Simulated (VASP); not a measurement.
From VASP inputs to the unnamed code: GaP (strained wurtzite)

INCAR

```
NSW = 0
LCHARG = .FALSE.
SIGMA = 0.02
LASPH = .TRUE.
NBANDS = 26
PREC = Accurate
ENCUT = 520
ISIF = 2
LWAVE = .FALSE.
ISMEAR = -1
EDIFF = 1E-7
NELM = 120
LREAL = .FALSE.
GGA = PE
IBRION = -1
```

KPOINTS

```
KPOINTS created by Atomic Simulation Environment
0
Gamma
12 12 4
0 0 0
```

KPOINTS_OPT

```
special points
7
Reciprocal
0.0000000000 0.0000000000 0.0000000000 1
0.5000000000 0.0000000000 0.0000000000 1
0.3333333333 0.3333333333 0.0000000000 1
0.0000000000 0.0000000000 0.5000000000 1
0.5000000000 0.0000000000 0.5000000000 1
0.3333333333 0.3333333333 0.5000000000 1
0.0000000000 0.4895830000 0.3776040000 1
```

POSCAR

```
Ga P
 1.0000000000000000
     3.8421141783299215    0.0000000000288675    0.0000000000000000
    -1.9210570891899608    3.3273684826596535    0.0000000000000000
     0.0000000000000000    0.0000000000000000    6.4003569641000002
 Ga  P
   2   2
Cartesian
 -0.0000000000166667  2.2182456551160579  0.0075027281187246
  1.9210570891566272  1.1091228275724627  3.2076812101687247
 -0.0000000000166667  2.2182456551160579  2.3926311334187753
  1.9210570891566272  1.1091228275724627  5.5928096154687754
```

VASP ran with the recommended PBE PAW datasets (36 valence electrons in the cell).

Q: Write an unnamed-code input for this cell and level of theory.

A: 

```yaml
crystal:
  lattice:
    - [3.8421141783, 0.0, 0.0]
    - [-1.9210570892, 3.3273684827, 0.0]
    - [0.0, 0.0, 6.4003569641]
  atoms:
    - { symbol: Ga, position: [0.3333333333, 0.6666666667, 0.0011722359] }
    - { symbol: Ga, position: [0.6666666667, 0.3333333333, 0.5011722359] }
    - { symbol: P, position: [0.3333333333, 0.6666666667, 0.3738277641] }
    - { symbol: P, position: [0.6666666667, 0.3333333333, 0.8738277641] }
kpoints:
  mp_grid: { grid: [12, 12, 4] }
  band_path:
    path:
      - [0.0, 0.0, 0.0]
      - [0.5, 0.0, 0.0]
      - [0.3333333333, 0.3333333333, 0.0]
      - [0.0, 0.0, 0.5]
      - [0.5, 0.0, 0.5]
      - [0.3333333333, 0.3333333333, 0.5]
      - [0.0, 0.489583, 0.377604]
    npoints: 1
hamiltonian:
  xc: pbe
scf:
  occupations: { method: fermi_dirac, width: 0.02 }
  n_extra_bands: 5
output:
  forces: true
  stress: true
  eigenvalues: true
```

Other inputs would serve too.

|  | VASP | unnamed code |
| --- | --- | --- |
| gap between bands v and c | 1.43 eV | 1.43 eV |
| least direct gap | 1.44 eV | 1.44 eV |
| pressure | 1.5 GPa | 1.6 GPa |

The two codes use different PAW datasets and cutoffs. VASP's cell holds 36 valence electrons and the unnamed code's 36. The unnamed code's stress includes a Pulay correction; VASP's doesn't.

Cost: the PBE single point behind this (4 atoms in its input) needed 2 min of wall time on one MPI rank of Intel Xeon Platinum 8488C. Launch command: `mpirun -np 1 vasp_std`. The host was shared, so the time is rough.
